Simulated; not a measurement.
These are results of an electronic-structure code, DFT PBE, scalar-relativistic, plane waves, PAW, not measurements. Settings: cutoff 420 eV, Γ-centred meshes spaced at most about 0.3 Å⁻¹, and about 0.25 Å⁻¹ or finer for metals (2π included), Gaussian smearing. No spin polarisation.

All energies are static (0 K, no zero-point motion).

Compare these two cells of Ta2SiOF2, each relaxed at this level.

1.

```cif
data_structure
_symmetry_space_group_name_H-M 'P4mm'
_symmetry_Int_Tables_number 99
_cell_length_a 4.0470
_cell_length_b 4.0470
_cell_length_c 6.0897
_cell_angle_alpha 90.000
_cell_angle_beta 90.000
_cell_angle_gamma 90.000
_cell_volume 99.74
loop_
_atom_site_label
_atom_site_type_symbol
_atom_site_symmetry_multiplicity
_atom_site_Wyckoff_symbol
_atom_site_fract_x
_atom_site_fract_y
_atom_site_fract_z
_atom_site_occupancy
Ta1 Ta 2 c 0.50000 0.00000 0.01302 1
Si1 Si 1 a 0.00000 0.00000 0.26866 1
O1 O 1 b 0.50000 0.50000 0.88555 1
F1 F 1 a 0.00000 0.00000 0.54041 1
F2 F 1 b 0.50000 0.50000 0.27794 1
```

2.

```cif
data_structure
_symmetry_space_group_name_H-M 'P-3m1'
_symmetry_Int_Tables_number 164
_cell_length_a 3.6562
_cell_length_b 3.6562
_cell_length_c 6.4827
_cell_angle_alpha 90.000
_cell_angle_beta 90.000
_cell_angle_gamma 120.000
_cell_volume 75.05
loop_
_atom_site_label
_atom_site_type_symbol
_atom_site_symmetry_multiplicity
_atom_site_Wyckoff_symbol
_atom_site_fract_x
_atom_site_fract_y
_atom_site_fract_z
_atom_site_occupancy
Ta1 Ta 2 d 0.66667 0.33333 0.71183 1
Si1 Si 1 a 0.00000 0.00000 0.00000 1
O1 O 1 b 0.00000 0.00000 0.50000 1
F1 F 2 d 0.66667 0.33333 0.28625 1
```

Question: Which form is favoured at zero pressure, and by what margin per atom?

Answer: Cell 1 is lower, by 0.38 eV/atom. Cell 1 has space group P4mm (No. 99), 16.6 Å³/atom and no gap on its mesh; cell 2 has space group P-3m1 (No. 164), 12.5 Å³/atom and no gap. The shortest distance is 1.65 Å (Si–F) in cell 1 and 2.11 Å (Ta–F) in cell 2. In cell 1, Ta is surrounded by 2 O at 2.17 Å, 2 Si at 2.55 Å, 2 F at 2.59 Å and 4 Ta at 2.86 Å; around Si lie 1 F at 1.65 Å, 4 Ta at 2.55 Å and 4 F at 2.86 Å; around O lie 4 Ta at 2.17 Å and 1 F at 2.39 Å; around F on its first site lies 1 Si at 1.65 Å; 1 more site not described. In cell 2, around Ta lie 3 F at 2.11 Å, 3 O at 2.52 Å, 1 F at 2.76 Å and 3 Si at 2.82 Å; Si has 6 F at 2.81 Å and 6 Ta at 2.82 Å; around O lie 6 Ta at 2.52 Å and 6 F at 2.53 Å; F is surrounded by 3 Ta at 2.11 Å, 3 O at 2.53 Å, 1 Ta at 2.76 Å and 3 Si at 2.81 Å. Both come from invented guesses. The lowest form computed isn't among them: it has space group P3m1 (No. 156), 16.7 Å³/atom and lies 157 meV/atom below the best shown.

Weakly bound directions are ill-defined at this level, which has no dispersion term (P4mm), and this can change margins and order among such cells. Spin–orbit coupling, which can matter for Ta, is left out. Cells relaxed within their symmetry can be saddle points. Some types were kept out of the candidates beforehand, so the set may lack a known form.
